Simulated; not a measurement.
Relaxing I

All numbers below come from DFT PBE, scalar-relativistic, plane waves, PAW. Cutoff 420 eV, Γ-centred k mesh, Gaussian smearing, no spin polarisation in the final step.

The start puts I on the alpha-mercury structure type (R-3m, No. 166), at a guessed volume.

```
CELL_PARAMETERS angstrom
2.12804 1.22863 2.74800
-2.12804 1.22863 2.74800
0.00000 -2.45725 2.74800
ATOMIC_POSITIONS crystal
I 0.00000 0.00000 0.00000
```

Cell and atoms relax at zero pressure; the relaxation can't lower the symmetry of the start.

Energies count from the standard state of I at the same level.

(1) Which crystal results?

(2) What are its volume, energy, density and gap?

## Answers

(1) It ends in Pm-3m (No. 221). The result has the simple cubic structure. Conventional cell: a = 3.462 Å. I is coordinated by 6 I at 3.46 Å.

```xyz
1
Lattice="3.4617 0.0000 0.0000 0.0000 3.4617 0.0000 0.0000 0.0000 3.4617" Properties=species:S:1:pos:R:3 pbc="T T T"
I     0.0000    0.0000    0.0000
```

(2) The volume per atom is 41.48 Å³. The density is 5.08 g/cm³ and the energy over the standard structure is 0.32 eV/atom. The gap on the 18×18×18 mesh is 0 eV (a metal).

The final run used a 18×18×18 mesh on its 1-atom cell and 0.10 eV smearing. The k mesh leaves about 4 meV/atom of noise in metals. Spin–orbit coupling is left out. A structure relaxed within its symmetry needn't be a true minimum.

Cost: 3 timed runs behind this took 0.75 s to 1.8 min of wall time each, on one thread (processor not recorded). Among them: PBE single point, 0.75 s; PBE cell relaxation, 1.8 min. The times give a sense of scale, and aren't a controlled comparison. The program was a development build.
